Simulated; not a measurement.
**VO2: relaxation**

Launch command:

```bash
dft run input.yaml --threads 2 --pin off --max-ram 4096MiB --backend cpu --events-out ev --progress --plain --runs-dir out
```

Input:

```yaml
crystal:
  lattice:
    - [4.65003212, 0.0, 0.0]
    - [0.0, 4.65003212, 0.0]
    - [0.0, 0.0, 3.05670641]
  atoms:
    - { symbol: V, position: [0.0, 0.0, 0.0], spin: 1.0 }
    - { symbol: V, position: [0.5, 0.5, 0.5], spin: 1.0 }
    - { symbol: O, position: [0.304, 0.304, 0.0] }
    - { symbol: O, position: [0.696, 0.696, 0.0] }
    - { symbol: O, position: [0.804, 0.196, 0.5] }
    - { symbol: O, position: [0.196, 0.804, 0.5] }
kpoints:
  mp_grid: { grid: [5, 5, 8], shift: [0, 0, 0] }
magnetization:
  spin_polarized: true
scf:
  occupations: { method: fermi_dirac, width: 0.0514 }
  lower_state_search: "off"
hamiltonian:
  pseudopotentials: { kind: paw }
  xc: r2scan
  hubbard:
    projectors: all-electron-ortho-atomic
    sites: [{ species: V, l: d, u_eff: 6.59 }]
basis:
  ecutwfc: 500
  fft_grid_basis: typed
relax:
  max_steps: 60
  cell: { p_target: 0.0 }
output:
  forces: true
  stress: true
  eigenvalues: true
  bader: true
  populations: true
  elf: true
  write_potential: true
  volumetric_format: npy
  dos:
    e_range: [-12, 8]
    de: 0.05
    projected: { site_lists: { O: [O], V: [V] } }
  write_density: true
checkpoint:
  read: saved_state
```

Origin of the cell: a known structure type with other elements, at an estimated volume, so it need not be a known compound.

The saved state is a converged single point of the same cell, with its larger moments on V1 up, V2 up.

Steps («new basis» is an SCF on plane waves selected anew at the same cell):

| step | ΔF (meV/atom) | max force component (eV/Å) | P (GPa) | volume (Å³) | SCF iterations | step was |
| --- | --- | --- | --- | --- | --- | --- |
| 1 | 0.0 | 0.098 | -18.21 | 66.09 | 8 | accepted |
| 2 | -59.8 | 0.299 | -5.70 | 61.74 | 11 | accepted |
| 3 | -68.3 | 0.104 | 2.29 | 59.61 | 10 | accepted |
| 4 | -69.2 | 0.057 | 0.48 | 60.01 | 7 | accepted |
| 5 | -69.3 | 0.003 | 0.02 | 60.09 | 7 | accepted |
| 6 | -68.5 | 0.003 | 0.06 | 60.09 | 11 | new basis |
| 7 | -68.5 | 0.000 | 0.00 | 60.11 | 5 | accepted |
| 8 | -68.5 | 0.000 | 0.00 | 60.11 | 6 | new basis |

Before:

Space group P4_2/mnm (No. 136); the run's cell has a = 4.650 Å, b = 4.650 Å, c = 3.057 Å, α = 90.00°, β = 90.00°, γ = 90.00°. Shortest distances: O–V 2.00 Å, O–O 2.58 Å, V–V 3.06 Å.

The relaxed structure.

Space group P4_2/mnm (No. 136); the run's cell has a = 4.454 Å, b = 4.454 Å, c = 3.030 Å, α = 90.00°, β = 90.00°, γ = 90.00°. Shortest distances: O–V 1.89 Å, O–O 2.52 Å, V–V 3.03 Å.

```yaml
crystal:
  lattice:
    - [4.45426, 0.00000, 0.00000]
    - [0.00000, 4.45426, 0.00000]
    - [0.00000, 0.00000, 3.02969]
  atoms:
    - { symbol: V, position: [0.00000, 0.00000, 0.00000] }
    - { symbol: V, position: [0.50000, 0.50000, 0.50000] }
    - { symbol: O, position: [0.30035, 0.30035, 0.00000] }
    - { symbol: O, position: [0.69965, 0.69965, 0.00000] }
    - { symbol: O, position: [0.80035, 0.19965, 0.50000] }
    - { symbol: O, position: [0.19965, 0.80035, 0.50000] }
```

* Free energy lowered by: 68.5 meV/atom
* Volume change: -9.05 %
* Final pressure: 0.00 GPa
* Relaxation steps listed: 8
* Gap on the mesh: 1.72 eV
* Site moments at the end (small spheres, which read low): V1 +0.9, V2 +0.9 μB
* Total moment: 2.00 μB

Caveats: the magnetic state was chosen at the start cell and may not be the lowest after relaxing; the relaxation held the start's symmetry, so the end may be a saddle point.

Time: 110 s of wall time on 2 CPU thread(s) of a shared host, from a saved density.
